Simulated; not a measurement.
Theory: DFT PBE, scalar-relativistic, plane waves, PAW. All cells share a 420 eV cutoff and Γ-centred k meshes spaced about 0.3 Å⁻¹ or finer (0.25 for metals, 2π included). No spin polarisation.

Temperature and zero-point effects are left out.

Two forms of In₃PN₂ were relaxed alike.

A.

```yaml
crystal:
  lattice:
    - [-1.82978, 2.39980, 5.67280]
    - [1.82978, -2.39980, 5.67280]
    - [1.82978, 2.39980, -5.67280]
  atoms:
    - { symbol: In, position: [0.80362, 0.80362, 0.00000] }
    - { symbol: In, position: [0.19638, 0.19638, 0.00000] }
    - { symbol: In, position: [0.50000, 0.00000, 0.50000] }
    - { symbol: P, position: [0.00000, 0.50000, 0.50000] }
    - { symbol: N, position: [0.30977, 0.80977, 0.50000] }
    - { symbol: N, position: [0.69023, 0.19023, 0.50000] }
```

B.

```yaml
crystal:
  lattice:
    - [-1.88261, 5.68661, 2.66513]
    - [1.88261, -5.68661, 2.66513]
    - [1.88261, 5.68661, -2.66513]
  atoms:
    - { symbol: In, position: [0.96706, 0.15249, 0.81457] }
    - { symbol: In, position: [0.33792, 0.15249, 0.18543] }
    - { symbol: In, position: [0.56767, 0.06767, 0.50000] }
    - { symbol: P, position: [0.88115, 0.88115, 0.00000] }
    - { symbol: N, position: [0.20414, 0.87587, 0.32827] }
    - { symbol: N, position: [0.54760, 0.87587, 0.67173] }
```

**Question.** Which form is favoured at zero pressure, and by what margin per atom?

**Answer.** B is lower, by 210 meV/atom. A has space group Immm (No. 71), 16.6 Å³/atom and no gap on its mesh; B has P and N ordered on zinc blende sites, space group Imm2 (No. 44), 19.0 Å³/atom and no gap. Counting N or P atoms around In (for each partner element, those within 1.25 times its shortest distance or 1.15 times the sum of covalent radii, where it is the nearest in units of that sum or under 1.3; a plus sign parts groups by distance over the sum of covalent radii; a slash parts the counts of unlike sites), A has In 2+4/6 and B has In 4. The lower one is the more open, so pressure narrows the difference. In A, around In on a site of symmetry mm2 lie 2 N at 2.24 Å, 2 N at 2.40 Å and 2 P at 2.88 Å; around P lie 8 In at 2.88–3.02 Å; N is surrounded by 3 In at 2.16–2.24 Å and 2 In at 2.40 Å; 1 more site not described. In B, In on a site of symmetry m is surrounded by 3 N at 2.19–2.23 Å and 1 P at 2.56 Å; P is surrounded by 4 In at 2.52–2.56 Å; N is surrounded by 4 In at 2.19–2.23 Å; 1 more site not described. Both come from trial cells of a structure search.

The zero gap of Imm2 may come from the functional, which often closes small gaps. Trial moments fell under 0.15 μB along the way in Immm and Imm2; another start might hold them. With atoms moved at random, B came back. A had no clear such test and can be a saddle point.

Wall-clock times, where recorded: PBE single point (4 runs, 6 atoms), 76 s to 2.2 min each on one thread; PBE cell relaxation (2 runs, 6 atoms), 7.9 to 8.4 min each on one thread; PBE phonon run, 26 min on 3 threads. They ran on Intel Xeon at 2.5 GHz (Skylake/Cascade Lake). Launch command of the longest: `dft run input.yaml --threads 3 --pin off --max-ram 7680MiB --backend cpu --events-out ev --progress --plain --runs-dir out`. This isn't a like-for-like benchmark. The hosts were shared, and the program was a development build.
